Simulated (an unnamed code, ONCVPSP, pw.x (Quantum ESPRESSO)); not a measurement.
## From atom to crystal: ONCV potential for promethium

```
Element                 : promethium
Generator               : ONCVPSP 4.0.1.1 (patched build)
Type                    : optimised norm-conserving Vanderbilt (ONCV)
Functional              : LDA (Perdew-Wang 92)
Relativity              : scalar-relativistic
Frozen core             : [Kr] 4d10
Valence charge          : 15
Reference configuration : 4f5 5s2 5p6 6s1.5 (charge +0.5)
Partial waves           : 5s+6s: rc 2.60 bohr, ncon 3, nbas 7, qcut 4.4 1/bohr, 2 projectors; 5p: rc 2.50 bohr, ncon 4, nbas 7, qcut 4.6 1/bohr, 2 projectors, debl 2.8 Ha; d scattering state at 0.02 Ha: rc 2.15 bohr, ncon 4, nbas 9, qcut 4.7 1/bohr, 2 projectors, debl 0.5 Ha; 4f: rc 1.50 bohr, ncon 3, nbas 8, qcut 12.2 1/bohr, 2 projectors, debl 3.6 Ha
Local potential         : polynomial inside 1.05 bohr (lpopt 4, dvloc0 4 Ha)
Core correction         : none
```

In the d channel the program set the typed energies aside and used 0.050, 0.550 Ha.

Atomic tests: cutoffs needed: 58 Ha and 65 Ha (the cutoffs (Ha) at which the residual kinetic energy of the hardest occupied pseudo-wave falls to 1 and 0.1 mHa per electron); ghost test: no bound ghost flagged; GHOST(+) flagged for s at 15.8 eV, p at 138.2 eV; configuration tests: tests left out (the all-electron energies of this program are off by 10 to 40 meV for near-neutral 4f atoms).

Crystal test: sc Pm in pw.x 7.5, no spin, 13³ k-points, Fermi–Dirac smearing 0.01 Ry, cutoffs 150/600 Ry. The reference is all-electron LAPW (unnamed code) with the same functional, mesh and smearing; V0 and B0 come from Birch–Murnaghan fits to the pressures at five volumes. Errors are pseudo minus all-electron; Δ is the rms difference of the E(V) curves that follow from these fits, minima aligned, over ±6 % about the mean V0. Mesh and smearing are coarse, so the numbers serve the comparison and aren't converged zero-temperature values; the lattice is a test structure that the element need not adopt. Spin polarisation and strong correlation are left out, which matters for this element.

All-electron: a0 = 2.518 Å (V0 = 15.97 Å³/atom), B0 = 171.4 GPa.

Q: How far does the potential miss the all-electron equation of state?

A: mean pressure error (GPa): +1.22; a0 (Å): 2.525; a0 error (%): +0.27; B0 error (%): -15.6; Δ (meV/atom): 4.8. The largest radius (2.60 bohr) exceeds half the bond length (2.38 bohr), so the spheres overlap, which is one possible source of error among others. This is a poor potential for the solid. The generator flags a localised state at positive energy (s at 16 eV). Atomic configuration tests: tests left out (the all-electron energies of this program are off by 10 to 40 meV for near-neutral 4f atoms).

```json
{"V (Å³/atom)": "15.141", "P all-electron (GPa)": "10.97", "P pseudo (GPa)": "11.44"}
{"V (Å³/atom)": "15.540", "P all-electron (GPa)": "5.22", "P pseudo (GPa)": "5.96"}
{"V (Å³/atom)": "15.938", "P all-electron (GPa)": "0.36", "P pseudo (GPa)": "1.56"}
{"V (Å³/atom)": "16.336", "P all-electron (GPa)": "-3.61", "P pseudo (GPa)": "-1.95"}
{"V (Å³/atom)": "16.735", "P all-electron (GPa)": "-6.78", "P pseudo (GPa)": "-4.74"}
```

Q: At the middle volume, how do free energy and pressure move when the wave cutoff is lowered (ecutrho kept at four times it)?

A:

| cutoff (Ry) | shift of F (meV/atom) | shift of P (GPa) |
| --- | --- | --- |
| 68 | +22224.5 | -582.87 |
| 90 | +3983.3 | -246.52 |
| 120 | +70.5 | -10.09 |

The run at the middle volume (84 k-points, 18 iterations) took about 79 s on one core of a shared host (Neoverse-V2, 32 threads, 247 GiB, load 11).
